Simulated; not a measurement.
# Al$_{3}$Cu$_{2}$: phonons across the zone

All numbers below come from DFT PBE, scalar-relativistic, plane waves, PAW. Settings: 420 eV plane-wave cutoff, Γ-centred 12×12×8 mesh, Fermi-Dirac smearing of 0.15 eV. No spin polarisation. Phonons by linear response, acoustic sum rule imposed.

Equilibrium structure at this level:
```
Al Cu
1.0
     4.14493    0.00000    0.00000
    -2.07247    3.58962    0.00000
     0.00000    0.00000    5.04724
Al Cu
3 2
Direct
  0.00000 0.00000 0.00000
  0.33333 0.66667 0.64853
  0.66667 0.33333 0.35147
  0.33333 0.66667 0.15926
  0.66667 0.33333 0.84074
```

The structure comes from a generated guess, relaxed at this level; another structure or a mixture of phases may lie lower. In a metal, frequencies and elastic constants depend on the k mesh and the smearing, soft modes and shear constants most. The q mesh is coarse, so values between its points are rough.

Force constants from linear response on a 2×2×1 q mesh.

Q: Is the structure dynamically stable on the q mesh?

A: Yes, on this mesh: no mode is imaginary.

Q: Give the frequencies (cm⁻¹) at the zone-boundary points of high symmetry (interpolated where a point lies off the q mesh).

A:
| point | q | frequencies |
| --- | --- | --- |
| M | 0.500 0.000 0.000 | 98 104 105 107 125 170 177 194 214 243 246 306 323 325 348 |
| K | 0.333 0.333 0.000 | 92 92 116 132 155 155 157 208 208 221 276 308 308 340 340 |
| A | 0.000 0.000 0.500 | 36 36 83 106 106 131 161 193 193 258 258 305 305 306 343 |
| L | 0.500 0.000 0.500 | 83 91 124 126 126 169 170 172 205 251 264 318 320 330 332 |
| H | 0.333 0.333 0.500 | 105 105 118 132 134 134 169 206 216 216 280 317 317 333 333 |

Time and hardware: the PBE phonon run behind this took 18 min of wall time on one thread of Arm Neoverse V2, with a peak memory of 1.7 GiB. The command was `dft run input.yaml --threads 1 --pin off --max-ram 2560MiB --backend cpu --events-out ev --progress --plain --runs-dir out`. The host was shared, so the time is rough. The program was a development build.
